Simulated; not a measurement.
## What settings do to one calculation: Li started on a Zn site next to an O vacancy in spinel ZnAl2O4, 13 atoms, charge +1

unnamed code (PAW, plane waves), atoms fixed. The base input:

```yaml
crystal:
  lattice:
    - [0.000000, 4.045403, 4.045403]
    - [4.045403, 0.000000, 4.045403]
    - [4.045403, 4.045403, 0.000000]
  atoms:
    - { symbol: Li, position: [0.115864, 0.070899, 0.136239] }
    - { symbol: Zn, position: [0.879900, 0.862129, 0.873435] }
    - { symbol: Al, position: [0.513275, 0.539221, 0.488631] }
    - { symbol: Al, position: [0.506243, 0.481994, 0.024857] }
    - { symbol: Al, position: [0.497845, 0.992141, 0.511048] }
    - { symbol: Al, position: [0.997347, 0.515757, 0.484144] }
    - { symbol: O, position: [0.271774, 0.227416, 0.732342] }
    - { symbol: O, position: [0.281372, 0.734803, 0.245627] }
    - { symbol: O, position: [0.685395, 0.233828, 0.285993] }
    - { symbol: O, position: [0.713487, 0.755233, 0.267454] }
    - { symbol: O, position: [0.720780, 0.735444, 0.733630] }
    - { symbol: O, position: [0.729738, 0.273867, 0.754923] }
    - { symbol: O, position: [0.290551, 0.718088, 0.745310] }
kpoints:
  mp_grid: { grid: [2, 2, 2], shift: [0.5, 0.5, 0.5] }
hamiltonian:
  xc: pbesol
total_charge: 1
scf:
  occupations: { method: fermi_dirac, width: 0.01 }
output:
  forces: true
  eigenvalues: true
  populations: true
  charged_corrections: { epsilon: 8.5 }
  write_density: true
  write_potential: true
  elf: true
  volumetric_format: npy
```

Command:

```sh
dft run in.yaml --threads 8 --pin off --max-ram 13300MiB --runs-dir r --events-out ev --progress --plain
```

It converged in 10 iterations and 0.7 s of wall time on a shared host; largest force component 6.42 eV/Å. The cutoff was the default, 420 eV. The base isn't a converged reference: it has few k points, and its atoms are unrelaxed. Each run below changes the keys shown and caps the iterations.

```
run                                                              changed     ending  iterations  free energy less the base (meV per atom)  rms change of forces (eV/Å)  change of pressure (GPa)  wall time (s, shared host)
  1                                            width 2.0 eV, max_iter 90  converged          10                                   -1034.5                        2.443                         –                     0.8 CPU
  2        ecutrho_ratio 3, ecutwfc 120 eV, n_extra_bands 4, max_iter 60  converged          13                                   24623.0                        3.416                         –                     0.4 CPU
  3                                          max_iter 50, total_charge 0  converged           8                                other zero                        1.363                         –                     0.6 CPU
  4  ecutrho_ratio 3, max_iter 14, k points the single k point (½, ½, ½)  converged          10                                     -30.8                        0.349                         –                     0.4 CPU
  5                                 mixing algorithm linear, max_iter 90    refused           –                                         –                            –                         –                           –
  6          accuracy low (cutoff and grids as in the base), max_iter 50  converged          10                                       0.0                        0.000                         –                     0.6 CPU
  7             dr2_threshold 0.01, initial_magnetization 1, max_iter 50  converged          18                                       0.0                        0.000                         –                     1.6 CPU
  8                 initial_magnetization 2, max_iter 70, total_charge 2  converged          21                                other zero                        0.768                         –                     1.2 CPU
```

«Other zero»: another functional, charge or dispersion term moves the zero of energy, so the difference says nothing of accuracy.

Problem. Which changes leave the result alone, and which of the same physical model moves the forces most?

Solution. The forces move by under 0.002 eV/Å in runs 6, 7. Run 2 (ecutrho_ratio 3, ecutwfc 120 eV, n_extra_bands 4, max_iter 60) moves them most among the runs with the same functional, charge and dispersion term, by 3.416 eV/Å.

Problem. Why did some runs give no result?

Solution. - run 5: YAML parse error: error: line 28 column 24: unknown variant `linear`, expected one of auto, anderson, broyden, msr1

Hardware for the timed runs behind this: 8 threads of Intel Xeon 6975P-C. The machines were shared with other jobs. The program was a development build.
